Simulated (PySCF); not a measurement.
BNH6, in a box:

```
CELL_PARAMETERS angstrom
12.00000 0.00000 0.00000
0.00000 12.00000 0.00000
0.00000 0.00000 12.00000
ATOMIC_POSITIONS crystal
B 0.49247 0.51723 0.44165
N 0.52563 0.47507 0.56724
H 0.50190 0.43563 0.38285
H 0.39737 0.55047 0.44900
H 0.55878 0.59021 0.41973
H 0.52015 0.53858 0.62282
H 0.60480 0.44539 0.56920
H 0.47392 0.41329 0.59297
```

Base run:

| Quantity | Value |
| --- | --- |
| Program | PySCF 2.14.0 |
| Functional | CAM-B3LYP |
| Potentials or basis | cc-pvdz (all-electron) |
| k mesh | 1 × 1 × 1 |
| Occupations | fixed |
| Spin | no spin polarisation |

Its results: gap between the frontier levels 10.66 eV.

Task: The run is repeated on the same cell with these changes: functional from CAM-B3LYP to PBE. What comes out?

Result: Gap between the frontier levels 5.94 eV.

CAM-B3LYP gives the wider gap, since exact exchange removes part of the self-interaction.

Caveats: this is a molecule in a periodic box at the Γ point, so its band gap is the HOMO-LUMO gap; the basis of atomic orbitals isn't converged, which shifts pressures, moduli and gaps.

Of two timed runs behind this (inputs of 8 atoms), the shorter needed 21 s of wall time and the longer 55 s, on 2 threads of Intel Xeon at 2.7 GHz. The hosts were shared with other jobs.
